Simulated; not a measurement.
**Convergence notes, G0W0 on Cd₂SeS (ordering on zincblende)**

Cd₂SeS as one 4-atom ordering (P-4m2) on the zincblende lattice, relaxed with r2SCAN; one-shot G0W0 without spin-orbit coupling. These are computed values for a spin-unpolarised cell that may be hypothetical; none is a measurement.

```cif
data_structure
_symmetry_space_group_name_H-M 'P-4m2'
_symmetry_Int_Tables_number 115
_cell_length_a 4.2477
_cell_length_b 4.2477
_cell_length_c 6.0011
_cell_angle_alpha 90.000
_cell_angle_beta 90.000
_cell_angle_gamma 90.000
_cell_volume 108.28
loop_
_atom_site_label
_atom_site_type_symbol
_atom_site_symmetry_multiplicity
_atom_site_Wyckoff_symbol
_atom_site_fract_x
_atom_site_fract_y
_atom_site_fract_z
_atom_site_occupancy
S1 S 1 a 0.00000 0.00000 0.00000 1
Cd1 Cd 2 g 0.00000 0.50000 0.76197 1
Se1 Se 1 c 0.50000 0.50000 0.50000 1
```

Gaps are read over the mesh points alone. G0W0 values are finite-basis, finite-mesh values.

| start | potentials | frequency model | mesh | empty bands | screening cutoff (eV) | Kohn-Sham gap (eV) | G0W0 gap (eV) | rough cost |
| --- | --- | --- | --- | --- | --- | --- | --- | --- |
| PBE | PAW | contour deformation | 4×4×2 | 175 | 80 | 0.76 | 1.29 | 2 core-minutes |
| PBE | PAW | contour deformation | 4×4×2 | 407 | 140 | 0.76 | 1.34 | 13 core-minutes |
| PBE | PAW | contour deformation | 4×4×2 | 748 | 210 | 0.76 | 1.35 | 50 core-minutes |
| HSE06 | PAW | contour deformation | 4×4×2 | 407 | 140 | 1.73 | 2.02 | 20 core-minutes |
| LDA | PAW | contour deformation | 4×4×2 | 407 | 140 | 0.49 | 1.19 | 12 core-minutes |
| r2SCAN | PAW | contour deformation | 4×4×2 | 407 | 140 | 1.23 | 1.69 | 14 core-minutes |
| PBE | PAW | Godby-Needs pole | 4×4×2 | 407 | 140 | 0.76 | 1.42 | 10 core-minutes |
| PBE | PAW | contour deformation | 4×4×4 | 175 | 80 | 0.76 | 1.37 | 6 core-minutes |
| PBE | norm-conserving | contour deformation | 4×4×2 | 407 | 140 | 0.76 | 1.33 | 24 core-minutes |

The quasiparticle gap on this mesh is 1.35 eV (direct at Γ), against 0.76 eV from PBE: +0.59 eV. Renormalisation factors Z lie between 0.69 and 0.75.

Raising bands and cutoff together moves the gap by +0.05 eV (80 to 140 eV), then +0.01 eV (140 to 210 eV); the last step is small, which bounds nothing strictly. Starting from HSE06 (1.73 eV against PBE's 0.76 eV) gives 2.02 eV, +0.68 eV from G0W0@PBE at the same screening cutoff. Starting from LDA (0.49 eV against PBE's 0.76 eV) gives 1.19 eV, -0.15 eV from G0W0@PBE at the same screening cutoff. Starting from r2SCAN (1.23 eV against PBE's 0.76 eV) gives 1.69 eV, +0.35 eV from G0W0@PBE at the same screening cutoff. The Godby-Needs plasmon pole differs from contour deformation by +0.08 eV. A 4×4×4 mesh in place of 4×4×2 changes the opening over PBE by +0.08 eV (the gap on the mesh by +0.08 eV). Norm-conserving potentials (wave cutoff 1170 eV against 420 eV) shift the quasiparticle gap by -0.01 eV and the PBE gap by 0.00 eV. On these meshes the dielectric constant comes out too large, which adds an error that these runs don't bound. r2SCAN runs take a wave cutoff of 500 eV.

With a shallow d shell on the cation, G0W0 converges slowly in bands and cutoff, so these values are in doubt.

Hardware used for the timed runs behind this: 2 threads of Arm Neoverse V1. The hosts were shared with other jobs. The program was a development build.
